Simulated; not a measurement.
## Stiffness of AgBr from strained cells

```xyz
2
Lattice="0.0000 2.9204 2.9204 2.9204 0.0000 2.9204 2.9204 2.9204 0.0000" Properties=species:S:1:pos:R:3 pbc="T T T"
Ag    0.0000    0.0000    0.0000
Br    2.9204    2.9204    2.9204
```

Atom numbers follow the list: Ag1, Br2.

The cell was built from the rocksalt type and relaxed in the same program, and has space group Fm-3m; it needn't be a known or the stable phase.

Theory: DFT, PBE, all-electron LAPW, scalar-relativistic.

Settings: a Γ-centred 13×13×13 k mesh, Fermi–Dirac smearing of 0.03 eV, basis error target 0.25 meV/atom, no spin polarisation.

The unstrained cell is at 0.00 GPa. Large strains and very small stresses are left out. Each strain is applied once, with fractional coordinates held (clamped ions), and σ below is the change of stress, positive in tension. One finite strain gives stress–strain coefficients at this pressure with an error of the order of the strain times third-order constants, a few per cent for each per cent of strain.

With z strained by +3 % at fixed volume, the run gives σzz − σxx = 0.92 GPa and εzz − εxx = 0.0447. Which stiffness follows?

C11 − C12 = (σzz − σxx)/(εzz − εxx) = 21 GPa.

Scaling the volume by 0.9750 and 1.0250 gives 1.05 GPa and -0.90 GPa. Combine this with the best C11 − C12 to estimate C11 and C12.

B = −ΔP/Δln V = 38.9 GPa = (C11 + 2 C12)/3; with C11 − C12 = 20.6 GPa, C11 = B + (2/3)(C11 − C12) = 53 GPa and C12 = B − (C11 − C12)/3 = 32 GPa.

Time and hardware: 4 timed runs behind this (inputs of 2 atoms) took 23 to 53 s of wall time each, on one thread of Arm Neoverse V1 (where recorded). Launch command of the longest: `dft run input.yaml --threads 1 --pin off --max-ram 2048MiB --backend cpu --events-out ev --progress --plain --runs-dir out`. Some hosts were shared, so the times are rough. The program was a development build.
